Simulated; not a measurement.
# InPH4O6: ¹⁷O NMR of the central transition

Cell: a diffraction structure from the COD whose atoms were relaxed with PBE, the cell held.

Space group P2_1/c (No. 14); a = 5.4508, b = 10.2229, c = 10.2997 Å, β = 120.44°.

| site | Wyckoff | site symmetry | x | y | z |
| --- | --- | --- | --- | --- | --- |
| In | 4e | 1 | 0.8843 | 0.6734 | 0.2936 |
| H5 | 4e | 1 | 0.0953 | 0.4612 | 0.2522 |
| H9 | 4e | 1 | 0.3753 | 0.5479 | 0.3019 |
| H13 | 4e | 1 | 0.6283 | 0.6553 | 0.9770 |
| H17 | 4e | 1 | 0.4055 | 0.6820 | 0.0307 |
| P | 4e | 1 | 0.2701 | 0.8563 | 0.1761 |
| O25 | 4e | 1 | 0.0599 | 0.8371 | 0.2345 |
| O29 | 4e | 1 | 0.1665 | 0.7820 | 0.0251 |
| O33 | 4e | 1 | 0.5663 | 0.8009 | 0.2945 |
| O37 | 4e | 1 | 0.2929 | 0.0054 | 0.1531 |
| O41 | 4e | 1 | 0.1637 | 0.5524 | 0.2518 |
| O45 | 4e | 1 | 0.5853 | 0.6341 | 0.0574 |

One atom of each set is listed.

Level of theory: DFT, r2SCAN, plane waves and PAW, scalar-relativistic, 500 eV cutoff, Γ-centred 5×3×3 k-points, Fermi–Dirac smearing 0.02 eV.

¹⁷O has I = 5/2 and Q = -25.58 mb (Pyykkö 2018); at 16.4 T its Larmor frequency is ν₀ = 94.7 MHz. Only the quadrupole interaction is simulated: positions count from each site's isotropic chemical shift, and J coupling is left out, as are shift anisotropy and dipolar coupling, which fast spinning averages.

Question: Simulate the second-order pattern (fast magic-angle spinning, Gaussian broadening 0.6 kHz) of site O45 (2 H at 0.99–1.00 Å, 1 In at 2.17 Å).

Answer: The calculation gives C_Q = 8.04 MHz and η = 0.64, so ν_Q = 1.21 MHz and the centre of gravity lies at -49.2 ppm (-4.66 kHz).

| offset (kHz) | height |
| --- | --- |
| -11.56 | 0 |
| -11.25 | 1 |
| -10.94 | 4 |
| -10.63 | 8 |
| -10.32 | 9 |
| -10.01 | 9 |
| -9.70 | 10 |
| -9.39 | 15 |
| -9.08 | 22 |
| -8.77 | 25 |
| -8.46 | 27 |
| -8.15 | 28 |
| -7.84 | 30 |
| -7.53 | 32 |
| -7.22 | 34 |
| -6.91 | 37 |
| -6.61 | 41 |
| -6.30 | 56 |
| -5.99 | 87 |
| -5.68 | 100 |
| -5.37 | 88 |
| -5.06 | 79 |
| -4.75 | 78 |
| -4.44 | 82 |
| -4.13 | 91 |
| -3.82 | 90 |
| -3.51 | 76 |
| -3.20 | 65 |
| -2.89 | 58 |
| -2.58 | 53 |
| -2.27 | 50 |
| -1.96 | 47 |
| -1.65 | 44 |
| -1.34 | 42 |
| -1.04 | 40 |
| -0.73 | 37 |
| -0.42 | 30 |
| -0.11 | 14 |
| 0.20 | 3 |
| 0.51 | 0 |

The largest force is 0.5 eV/Å, so the atoms aren't at the calculated equilibrium and relaxing them would move these values. Without spin–orbit coupling (the program notes it for In) the gradients can shift by some per cent, and by up to a factor of two, as the program warns. The database positions were far from equilibrium, so the relaxed structure may not be the compound's real one.

The run took 45 s of wall time (2.6 min of CPU time) and 3.9 GiB at its peak, on 4 threads of Intel Xeon 6975P-C (Granite Rapids) (x86_64; 16 cores open to the job, memory cap 8.0 GiB, no GPU), a shared host with a load of 0.3 a core.
